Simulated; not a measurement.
# Energy, volume and coordination in Hf₄N₂O

Theory: DFT PBE, scalar-relativistic, plane waves, PAW. All cells share a 420 eV cutoff and Γ-centred k meshes spaced at most about 0.3 Å⁻¹ (about 0.25 or finer for metals, 2π included). No spin polarisation.

All energies are static (0 K, no zero-point motion). Rows are sorted by volume; energies count from the lowest form computed. Coordination counts N or O atoms around Hf (for each partner element, those within 1.25 times its shortest distance or 1.15 times the sum of covalent radii, where it is the nearest in units of that sum or under 1.3; a slash parts the counts of unlike sites).

```tsv
row	form	source	atoms	coordination	V (Å³/atom)	gap on mesh (eV)	ΔE (meV/atom)
1	I4/mmm	invented	7	Hf 4/5	13.4	0	21
2	Cmmm	invented	7	Hf 4/5	13.4	0	54
3	P4/mmm	invented	7	Hf 4/6	13.4	0	62
4	P-3m1	invented	7	Hf 3/6	13.5	0	0
5	R-3m	invented	7	Hf 3/6	13.5	0	14
6	R-3m	invented	7	Hf 3/6	13.6	0	?
```

The cell of row 6:

```
Hf N O
1.0
     1.62049    0.93559   10.44559
    -1.62049    0.93559   10.44559
     0.00000   -1.87118   10.44559
Hf N O
4 2 1
Cartesian
  0.0000 0.0000 3.9105
  0.0000 0.0000 11.9003
  0.0000 0.0000 27.4262
  0.0000 0.0000 19.4365
  0.0000 0.0000 23.4758
  0.0000 0.0000 7.8609
  0.0000 0.0000 0.0000
```

Question: Estimate the missing energy, and say where the row ranks.

Answer: 40 meV/atom, which puts it above row 1 and below row 2. Counting N or O atoms around Hf, row 6 and the lowest form (row 4) both have Hf 3/6.

An observed structure of this formula, if there is one, may be missing.

The k mesh leaves some 4 meV/atom of noise in the energy of each metallic cell. Spin–orbit coupling, which can matter for Hf, is left out. Cells relaxed within their symmetry can be saddle points. Some types were kept out of the candidates beforehand, so the set may lack a known form.

The cell in row 6 is an ordered, anion-deficient rock-salt variant: cubic close-packed Hf layers with N or O in the octahedral interlayers, except for one that stays empty. Hf beside the empty interlayer keeps only three anion neighbours, all N, and faces Hf across the gap. Since N and O cannot take up all the valence electrons of Hf(IV), the remaining ones occupy Hf 5d states. This accounts for the metallic character and probably lets Hf–Hf bonding offset the missing anion contacts.

The lowest computed energies belong to 3/6 forms, but coordination alone does not fix the order: rows 1 and 2 share 4/5 and still differ clearly, and the estimate for row 6 would place a 3/6 form above row 1. Which anion borders the vacancies may matter here. In row 6 it is N, while O lies between fully coordinated Hf layers. The ranking does not show whether any of these forms resists decomposition into hafnium nitrides and oxide.
